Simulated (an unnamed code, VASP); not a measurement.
## GaSb: VASP beside the unnamed code

Contents of POSCAR:

```
GaSb
1.0
    0.0237020988      3.0590711037      3.0353690050
    3.0590711037      0.0237020988      3.0353690050
    3.0827732025      3.0827732025      0.0000000000
Ga Sb
1 1
Direct
    0.0011158377      0.0011158377     -0.0011158377
    0.2488841623      0.2488841623      0.2511158377
```

Contents of INCAR.step1:

```
SYSTEM = GaSb
PREC = Accurate ; ENCUT = 520
ISMEAR = 0 ; SIGMA = 0.01
LREAL = .FALSE. ; LASPH = .TRUE.
NELM = 100 ; NBANDS = 16
GGA = PE ; ALGO = Normal
EDIFF = 1E-4 ; LWAVE = .TRUE.
LCHARG = .FALSE.
```

The input INCAR.step2:

```
SYSTEM = GaSb
PREC = Accurate ; ENCUT = 520
EDIFF = 1E-6 ; ISMEAR = 0
SIGMA = 0.01 ; LREAL = .FALSE.
LASPH = .TRUE. ; NELM = 100
ALGO = Normal ; ISIF = 2
LWAVE = .FALSE. ; LCHARG = .FALSE.
METAGGA = R2SCAN ; LMIXTAU = .TRUE.
NBANDS = 16 ; ISTART = 1
```

Contents of KPOINTS:

```
regular mesh
0
G
  8 8 8
  0 0 0
```

Input for the unnamed code:

```yaml
crystal:
  lattice:
    - [0.0237020988, 3.0590711037, 3.035369005]
    - [3.0590711037, 0.0237020988, 3.035369005]
    - [3.0827732025, 3.0827732025, 0.0]
  atoms:
    - { symbol: Ga, position: [0.0011158377, 0.0011158377, -0.0011158377] }
    - { symbol: Sb, position: [0.2488841623, 0.2488841623, 0.2511158377] }
basis:
  ecutwfc: 500
kpoints:
  mp_grid: { grid: [8, 8, 8] }
  band_path:
    path:
      - [0.0, 0.0, 0.0]
      - [0.0, 0.0, 0.0]
      - [0.0, 0.0, 0.0]
      - [0.0, 0.0, 0.0]
      - [0.0, 0.0, 0.0]
      - [0.0, 0.0, 0.0]
      - [0.0, 0.0, 0.0]
      - [0.0, 0.0, 0.0]
      - [0.0, 0.0, 0.0]
      - [0.0, 0.0, 0.0]
      - [0.0, 0.0, 0.0]
      - [0.0, 0.0, 0.0]
      - [0.0, 0.0, 0.0]
      - [0.0, 0.0, 0.0]
      - [0.0, 0.0, 0.0]
      - [0.0, 0.0, 0.0]
      - [0.0, 0.0, 0.0]
      - [0.0, 0.0, 0.0]
      - [0.0, 0.0, 0.0]
      - [0.0, 0.0, 0.0]
      - [0.0, 0.0, 0.0]
      - [0.0, 0.0, 0.0]
      - [0.0, 0.0, 0.0]
      - [0.0, 0.0, 0.0]
      - [0.0, 0.0, 0.0]
      - [0.0, 0.0, 0.0]
      - [0.3, 0.3, 0.0]
      - [0.3166666667, 0.3166666667, 0.0]
      - [0.3333333333, 0.3333333333, 0.0]
      - [0.35, 0.35, 0.0]
      - [0.3666666667, 0.3666666667, 0.0]
      - [0.3833333333, 0.3833333333, 0.0]
      - [0.4, 0.4, 0.0]
      - [0.4166666667, 0.4166666667, 0.0]
      - [0.4333333333, 0.4333333333, 0.0]
      - [0.45, 0.45, 0.0]
      - [0.4666666667, 0.4666666667, 0.0]
      - [0.4833333333, 0.4833333333, 0.0]
      - [0.5, 0.5, 0.0]
      - [0.0, 0.3, 0.3]
      - [0.0, 0.3166666667, 0.3166666667]
      - [0.0, 0.3333333333, 0.3333333333]
      - [0.0, 0.35, 0.35]
      - [0.0, 0.3666666667, 0.3666666667]
      - [0.0, 0.3833333333, 0.3833333333]
      - [0.0, 0.4, 0.4]
      - [0.0, 0.4166666667, 0.4166666667]
      - [0.0, 0.4333333333, 0.4333333333]
      - [0.0, 0.45, 0.45]
      - [0.0, 0.4666666667, 0.4666666667]
      - [0.0, 0.4833333333, 0.4833333333]
      - [0.0, 0.5, 0.5]
      - [0.5, 0.5, 0.5]
      - [0.5, 0.5, 0.5]
      - [0.5, 0.5, 0.5]
      - [0.5, 0.5, 0.5]
      - [0.5, 0.5, 0.5]
      - [0.5, 0.5, 0.5]
      - [0.5, 0.5, 0.5]
      - [0.5, 0.5, 0.5]
      - [0.5, 0.5, 0.5]
      - [0.5, 0.5, 0.5]
      - [0.5, 0.5, 0.5]
      - [0.5, 0.5, 0.5]
      - [0.5, 0.5, 0.5]
      - [0.0, 0.0, 0.5]
      - [0.0, 0.0, 0.5]
      - [0.0, 0.0, 0.5]
      - [0.0, 0.0, 0.5]
      - [0.0, 0.0, 0.5]
      - [0.0, 0.0, 0.5]
      - [0.0, 0.0, 0.5]
      - [0.0, 0.0, 0.5]
      - [0.0, 0.0, 0.5]
      - [0.0, 0.0, 0.5]
      - [0.0, 0.0, 0.5]
      - [0.0, 0.0, 0.5]
      - [0.0, 0.0, 0.5]
    npoints: 1
hamiltonian:
  xc: r2scan
  pseudopotentials: { kind: paw }
scf:
  occupations: { method: fixed }
  n_extra_bands: 5
output:
  eigenvalues: true
```

Alike in both runs: task single point; functional r2SCAN; k mesh 8 × 8 × 8; no spin polarisation.

|  | VASP | unnamed code |
| --- | --- | --- |
| version | VASP 6.6.1 | unnamed code |
| potentials or method | VASP PAW PBE potentials, release 64 (Ga_d, Sb) | scalar-relativistic, plane waves, PAW |
| plane-wave cutoff (eV) | 520 | 500 |
| occupations | gaussian, width 0.01 eV | fixed |
| valence electrons in the cell | 18 | 28 |

The unnamed code gave:

- gap on the k mesh at the Fermi level (eV): 0.47
- least direct gap on the mesh (eV): 0.47

What did VASP give for the same quantities?

gap on the k mesh at the Fermi level (eV): 0.46; least direct gap on the mesh (eV): 0.46.

The two sets of potentials don't hold the same shells in valence.

Caveats: spin-orbit coupling is left out, which moves the levels of the heavy elements.

Run times:

- unnamed code: 5 s of wall time on 4 threads of an Intel Xeon 6975P-C (Granite Rapids), started by `dft run input.yaml --threads 4 --pin off --max-ram 8192MiB --backend cpu --events-out ev --progress --plain --runs-dir out`.

Each time is that of a single run on a shared host, so it is rough. A run may also have computed things that aren't shown. The unnamed code was a development build.
